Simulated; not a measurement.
# Structure search for ZrVTe₃

Theory: DFT PBE, scalar-relativistic, plane waves, PAW. Settings: cutoff 420 eV, Γ-centred meshes spaced at most about 0.3 Å⁻¹, and about 0.25 Å⁻¹ or finer for metals (2π included), Gaussian smearing. Spin is collinear.

The zero of energy is the elements' standard structures at the same level; no fitted shifts are applied.

These are static total energies at zero pressure. Larger cells and other orderings weren't all tried, so the list isn't exhaustive. These runs have no spin–orbit coupling, which can matter for Te. The reference form of Te is held partly by dispersion forces, which this level lacks. The magnetic state reached may not be the lowest.

Invented guesses were relaxed alike, and ends that match in structure, energy and magnetic state were merged. ΔE counts from the first row. Coordination counts Te atoms around V and Zr (those within 1.25 times the shortest such distance or 1.15 times the sum of covalent radii; a plus sign parts nearer from farther groups; the shortest distance is added where it is long for a bond). The ends were matched against large subsets of the Crystallography Open Database and the Materials Project, so a missing match doesn't prove that a structure is unreported.

| # | reached from | type and space group | atoms | Å³/atom | coordination | ΔE (meV/atom) | gap on mesh (eV) | moments | in databases |
| --- | --- | --- | --- | --- | --- | --- | --- | --- | --- |
| 1 | TlZnF3 type (P4mm) | P4mm (No. 99) | 5 | 31.8 | Zr 4+4, V 5 | 0 | 0.00 | parallel, 2.1 μB | no match |
| 2 | EuNbO3 type (Pm-3m) | cubic perovskite, Pm-3m (No. 221) | 5 | 28.3 | Zr 12, V 6 | 391 | 0.00 | parallel, 1.8 μB | no match |
| 3 | Sr3AsN type (Pm-3m) | cubic perovskite, Pm-3m (No. 221) | 5 | 34.6 | Zr 6, V 12 from 3.9 Å | 439 | 0.00 | parallel, 3.6 μB, with smaller opposite ones on Te | no match |

The lowest: Space group P4mm (No. 99), tetragonal, a = 4.788 Å, c = 6.933 Å. Zr is surrounded by 4 Te at 2.95 Å and 4 Te at 3.63 Å; around V lie 5 Te at 2.65–2.70 Å; Te on a site of symmetry 2mm has 2 V at 2.70 Å and 2 Zr at 2.95 Å; Te on a site of symmetry 4mm is surrounded by 1 V at 2.65 Å and 4 Zr at 3.63 Å. Its energy over the elements is −0.10 eV/atom. It lies below the elements, which doesn't yet make it stable against other compounds or structures. An observed structure of this formula, if there is one, may be missing.

```
Zr V Te
1.0
     4.78820    0.00000    0.00000
     0.00000    4.78820    0.00000
     0.00000    0.00000    6.93294
Zr V Te
1 1 3
Cartesian
  0.0000 0.0000 5.8522
  2.3941 2.3941 2.8885
  2.3941 0.0000 4.1360
  0.0000 2.3941 4.1360
  2.3941 2.3941 0.2397
```

The second: Space group Pm-3m (No. 221), cubic, a = 5.213 Å. Zr has 12 Te at 3.69 Å; V has 6 Te at 2.61 Å; around Te lie 2 V at 2.61 Å, 4 Zr at 3.69 Å and 8 Te at 3.69 Å. Counting Te atoms around V and Zr, the first has Zr 4+4, V 5 and the second has Zr 12, V 6. Cells relaxed within their symmetry can be saddle points. Some types were kept out of the candidates beforehand, so the set may lack a known form.
